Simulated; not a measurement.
**Sn, hcp: geometry optimisation**

Computed with an electronic-structure code, DFT, PBEsol, plane waves (420 eV) with PAW, scalar-relativistic. (PAW data from PBE, frozen cores regenerated.)

k-point mesh 11×11×6, Fermi-Dirac smearing 0.1 eV, no spin polarisation. Cell and atoms relax.

Starting structure:

```yaml
crystal:
  lattice:
    - [3.4098662044, 0.0, 0.0]
    - [-1.7049331022, 2.9530307565, 0.0]
    - [0.0, 0.0, 5.5683115117]
  atoms:
    - { symbol: Sn, position: [0.3333333333, 0.6666666667, 0.25] }
    - { symbol: Sn, position: [0.6666666667, 0.3333333333, 0.75] }
hamiltonian:
  xc: pbesol
  pseudopotentials:
    kind: paw
    paw:
      Sn: "pseudopotentials/Sn.paw"
basis:
  ecutwfc: 420
  fft_grid_basis: typed
kpoints:
  mp_grid: { grid: [11, 11, 6], shift: [0, 0, 0] }
magnetization:
  spin_polarized: false
scf:
  occupations: { method: fermi_dirac, width: 0.1 }
relax:
  max_steps: 60
  f_tol: 0.01
  cell: {}
output:
  write_density: true
  write_potential: true
  elf: true
  volumetric_format: npy
```

Question: The pressure at the start is -3.2 GPa. By how much does the volume change?

Answer: From 28.03 to 26.23 Å³ per atom, -6.4 %. The final cell has a = 3.315 Å, c = 5.513 Å (c/a = 1.663).

Question: How much energy does the relaxation gain?

Answer: 20.7 meV per atom.

Cost: the PBEsol relaxation behind this (2 atoms in its input) took 7.4 s of wall time on 2 threads of Arm Neoverse V1. The host was shared, so the time is rough. The program was a development build.
